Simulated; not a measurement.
Computed with DFT PBE, scalar-relativistic, plane waves, PAW. Settings: cutoff 420 eV, Γ-centred meshes spaced at most about 0.3 Å⁻¹, and about 0.25 Å⁻¹ or finer for metals (2π included), Gaussian smearing. Spin is collinear.

Temperature and zero-point effects are left out.

Two forms of CoSiGe3 were relaxed alike.

A. (parallel moments up to 2.1 μB)

```cif
data_structure
_symmetry_space_group_name_H-M 'Pm-3m'
_symmetry_Int_Tables_number 221
_cell_length_a 4.7414
_cell_length_b 4.7414
_cell_length_c 4.7414
_cell_angle_alpha 90.000
_cell_angle_beta 90.000
_cell_angle_gamma 90.000
_cell_volume 106.59
loop_
_atom_site_label
_atom_site_type_symbol
_atom_site_symmetry_multiplicity
_atom_site_Wyckoff_symbol
_atom_site_fract_x
_atom_site_fract_y
_atom_site_fract_z
_atom_site_occupancy
Si1 Si 1 b 0.50000 0.50000 0.50000 1
Ge1 Ge 3 c 0.00000 0.50000 0.50000 1
Co1 Co 1 a 0.00000 0.00000 0.00000 1
```

B. (parallel moments up to 0.8 μB)

```cif
data_structure
_symmetry_space_group_name_H-M 'P4/mmm'
_symmetry_Int_Tables_number 123
_cell_length_a 3.3689
_cell_length_b 3.3689
_cell_length_c 7.6820
_cell_angle_alpha 90.000
_cell_angle_beta 90.000
_cell_angle_gamma 90.000
_cell_volume 87.19
loop_
_atom_site_label
_atom_site_type_symbol
_atom_site_symmetry_multiplicity
_atom_site_Wyckoff_symbol
_atom_site_fract_x
_atom_site_fract_y
_atom_site_fract_z
_atom_site_occupancy
Si1 Si 1 c 0.50000 0.50000 0.00000 1
Ge1 Ge 2 h 0.50000 0.50000 0.33174 1
Ge2 Ge 1 a 0.00000 0.00000 0.00000 1
Co1 Co 1 b 0.00000 0.00000 0.50000 1
```

Question: Which is lower in energy, and by how much?

Answer: B is lower, by 0.62 eV/atom. A has the cubic perovskite type, space group Pm-3m (No. 221), 21.3 Å³/atom and no gap on its mesh; B has space group P4/mmm (No. 123), 17.4 Å³/atom and no gap. Counting Ge or Si atoms around Co (for each partner element, those within 1.25 times its shortest distance or 1.15 times the sum of covalent radii, where it is the nearest in units of that sum or under 1.3; the shortest distance is added where it exceeds 1.18 times the sum of covalent radii), A has Co 12 from 3.4 Å and B has Co 8. B holds Ge–Ge pairs (shortest 2.59 Å); in A the shortest Ge–Ge distance is 3.35 Å. The denser one is the lower, and pressure would at first widen the difference. Even the lower one lies +0.44 eV/atom against the reference forms of the elements (uncorrected), so neither is stable at this level. In A, Si is surrounded by 6 Ge at 2.37 Å; around Ge lie 2 Si at 2.37 Å, 4 Co at 3.35 Å and 8 Ge at 3.35 Å; Co has 12 Ge at 3.35 Å. In B, around Si lie 4 Ge at 2.38 Å and 2 Ge at 2.55 Å; around Ge on a site of symmetry 4mm lie 1 Si at 2.55 Å, 1 Ge at 2.59 Å and 4 Co at 2.71 Å; Co has 8 Ge at 2.71 Å; 1 more site not described. Both come from invented guesses. The lowest form computed isn't among them: it has the cubic perovskite type, space group Pm-3m (No. 221), 18.8 Å³/atom and lies 18 meV/atom below the best shown.

Another magnetic order may lie lower. Cells relaxed within their symmetry can be saddle points. Some types were kept out of the candidates beforehand, so the set may lack a known form.
